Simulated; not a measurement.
**Polymorphs of Li4ZrO3**

These are results of an electronic-structure code, DFT PBE, scalar-relativistic, plane waves, PAW, not measurements. All cells share a 420 eV cutoff and Γ-centred k meshes spaced at most about 0.3 Å⁻¹ (about 0.25 or finer for metals, 2π included). No spin polarisation.

Formation energies are uncorrected and refer to the elements' standard structures at the same level (O₂ as a molecule).

All energies are static (0 K, no zero-point motion). Only the structures computed here compete, so a lower one can exist. Kohn–Sham gaps at this level usually fall short of measured ones.

Invented guesses were relaxed alike, and ends that match in structure were merged. ΔE counts from the first row. Coordination counts O atoms around Li and Zr (those within 1.25 times the shortest such distance or 1.15 times the sum of covalent radii; a plus sign parts nearer from farther groups; a slash parts the counts of unlike sites).

| # | reached from | type and space group | atoms | Å³/atom | coordination | ΔE (meV/atom) | gap on mesh (eV) |
| --- | --- | --- | --- | --- | --- | --- | --- |
| 1 | a cell proposed by chemical analogy | P6_3/mmc (No. 194) | 16 | 9.2 | Li 4, Zr 6 | 0 | 1.14 |
| 2 | a relaxed cell, shaken at random and relaxed again | Cm (No. 8) | 8 | 12.6 | Li 2/3/4, Zr 4 | 8 | 0.67 |
| 3 | random cell | C2/m (No. 12) | 8 | 12.4 | Li 2+1/4, Zr 4 | 19 | 0.30 |
| 4 | a cell proposed by chemical analogy | P6_3/mmc (No. 194) | 16 | 12.0 | Li 2/6, Zr 3 | 63 | 0.25 |
| 5 | ZrNb3C4 type (R-3m) | R-3m (No. 166) | 8 | 9.4 | Li 3/3+1, Zr 6 | 105 | 0.00 |
| 6 | Al3GePd4 type (R3), changed on relaxing | R3m (No. 160) | 8 | 12.4 | Li 3, Zr 3 | 120 | 0.77 |

The lowest: Space group P6_3/mmc (No. 194), hexagonal, a = 3.171 Å, c = 16.820 Å. Li on its first site has 4 O at 1.95–2.03 Å and 6 Li at 2.27–2.31 Å; Li on its second site has 3 O at 1.93 Å, 1 O at 2.08 Å, 3 Li at 2.31 Å and 3 Zr at 2.81 Å; Zr is surrounded by 6 O at 2.37 Å, 6 Li at 2.81 Å and 6 Zr at 3.17 Å; O on a site of symmetry 3m has 4 Li at 1.93–2.03 Å and 3 Zr at 2.37 Å; O on a site of symmetry -3m has 6 Li at 1.95 Å and 2 Li at 2.08 Å. Its energy over the elements is −1.989 eV/atom. It lies below the elements, which doesn't yet make it stable against other compounds or structures. An observed structure of this formula, if there is one, may be missing.

```
CELL_PARAMETERS angstrom
3.17133 0.00000 0.00000
-1.58566 2.74645 0.00000
0.00000 0.00000 16.81986
ATOMIC_POSITIONS crystal
Li 0.66667 0.33333 0.53995
Li 0.33333 0.66667 0.46005
Li 0.00000 0.00000 0.37648
Li 0.00000 0.00000 0.62352
Li 0.66667 0.33333 0.96005
Li 0.33333 0.66667 0.03995
Li 0.00000 0.00000 0.12352
Li 0.00000 0.00000 0.87648
Zr 0.33333 0.66667 0.75000
Zr 0.66667 0.33333 0.25000
O 0.66667 0.33333 0.66071
O 0.33333 0.66667 0.33929
O 0.00000 0.00000 0.50000
O 0.66667 0.33333 0.83929
O 0.33333 0.66667 0.16071
O 0.00000 0.00000 0.00000
```

The second: Space group Cm (No. 8), monoclinic, a = 9.902 Å, b = 4.013 Å, c = 6.791 Å, β = 131.5°. Around Li on its first site lie 3 O at 2.02–2.07 Å, 1 Li at 2.45 Å, 1 Li at 2.65 Å, 2 Li at 2.93 Å and 3 Zr at 3.11–3.17 Å; Li on its second site has 2 O at 1.90 Å, 1 Li at 2.45 Å, 5 Li at 2.83–2.98 Å and 1 Zr at 3.09 Å; Zr has 4 O at 2.06–2.09 Å, 4 Li at 2.89 Å and 6 Li at 3.09–3.20 Å; around O on its first site lie 1 Li at 1.90 Å, 1 Zr at 2.06 Å and 4 Li at 2.06–2.17 Å; 4 more sites not described. Counting O atoms around Li and Zr, the first has Li 4, Zr 6 and the second has Li 2/3/4, Zr 4. Cells relaxed within their symmetry can be saddle points.

```cif
data_structure
_symmetry_space_group_name_H-M 'Cm'
_symmetry_Int_Tables_number 8
_cell_length_a 9.9021
_cell_length_b 4.0128
_cell_length_c 6.7912
_cell_angle_alpha 90.000
_cell_angle_beta 131.503
_cell_angle_gamma 90.000
_cell_volume 202.10
loop_
_atom_site_label
_atom_site_type_symbol
_atom_site_symmetry_multiplicity
_atom_site_Wyckoff_symbol
_atom_site_fract_x
_atom_site_fract_y
_atom_site_fract_z
_atom_site_occupancy
Li1 Li 2 a 0.82552 0.00000 0.25392 1
Li2 Li 2 a 0.12616 0.00000 0.69363 1
Li3 Li 2 a 0.13879 0.50000 0.40603 1
Li4 Li 2 a 0.86854 0.50000 0.60664 1
Zr1 Zr 2 a 0.99941 0.00000 0.00504 1
O1 O 2 a 0.07858 0.00000 0.37259 1
O2 O 2 a 0.90569 0.00000 0.62374 1
O3 O 2 a 0.55622 0.00000 0.03841 1
```

Some structure types and database cells were kept out of the candidates from the start, so a known form may be missing.
